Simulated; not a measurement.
Hf2CO2 (MXene monolayer): the band gap by level of theory

All numbers come from an electronic-structure code. Non-magnetic throughout. Whether this structure exists isn't addressed.

Hf2CO2 (MXene monolayer), relaxed with r2SCAN. The sheet's in-plane cell has a = 3.259 Å, b = 3.259 Å (γ = 120.0°), and its outermost atoms lie 4.59 Å apart along the normal. Around C lie 6 Hf at 2.33 Å; around Hf lie 3 O at 2.10 Å and 3 C at 2.33 Å; around O lie 3 Hf at 2.10 Å.

Relaxed lattice by functional, symmetry kept:

| functional | k mesh | a (Å) | thickness (Å) |
| --- | --- | --- | --- |
| PBE | 12×12×1 | 3.274 | 4.63 |
| r2SCAN | 12×12×1 | 3.259 | 4.59 |
| PBEsol | 12×12×1 | 3.242 | 4.59 |
| LDA | 12×12×1 | 3.219 | 4.55 |

Band edges at fixed r2SCAN geometry:

| level | k mesh | gap (eV) | kind | edges | least direct gap (eV) |
| --- | --- | --- | --- | --- | --- |
| LDA | 12×12×1 | 0.90 | indirect | Γ → M | 2.07 |
| PBE | 12×12×1 | 0.99 | indirect | Γ → M | 2.17 |
| PBE+SOC | 12×12×1 | 0.95 | indirect | Γ → M | 2.12 |
| r2SCAN | 12×12×1 | 1.27 | indirect | Γ → M | 2.50 |
| HSE06 | 6×6×1 | 1.75 | indirect | Γ → M | 3.07 |
| PBE0 | 6×6×1 | 2.43 | indirect | Γ → M | 3.77 |

PBE, PBE+SOC: smearing of 0.02 eV; the others have fixed occupations.
Wave cutoffs: 420 eV, 500 eV (r2SCAN). Set aside, since their points miss a band edge that the other levels read or their mesh is too coarse: LC-ωPBE.

The HSE06 gap is indirect, 1.75 eV (Γ to M), below the direct gap of 3.07 eV at M. Spin-orbit coupling changes the PBE gap by -0.04 eV, to 0.95 eV.

r2SCAN covers 37 % of the step from PBE to HSE06. For gaps to 0.1 eV, spin-orbit coupling (up to 0.05 eV here) can be left out. All these functionals give a gap of the same kind, indirect.

Only the levels marked +SOC include spin-orbit coupling.

The meshes of the hybrids are coarse, so their gaps aren't converged to the digits shown.

Cost: 10 timed runs behind this (inputs of 5 atoms) took 6.4 to 44 s of wall time each (median 13 s), on 2 threads of AMD EPYC 7R13 (Zen 3), plus one NVIDIA H100 GPU for 7 of the runs. For example: LDA single point, 6.4 s on 2 threads; LDA relaxation, 12 s on one NVIDIA H100 GPU, with 2 threads; PBE relaxation, 13 s on one NVIDIA H100 GPU, with 2 threads; r2SCAN relaxation, 14 s on one NVIDIA H100 GPU, with 2 threads; r2SCAN single point, 15 s on 2 threads; HSE06 single point, 44 s on one NVIDIA H100 GPU, with 2 threads. This isn't a like-for-like benchmark. The hosts were shared, and the program was a development build.
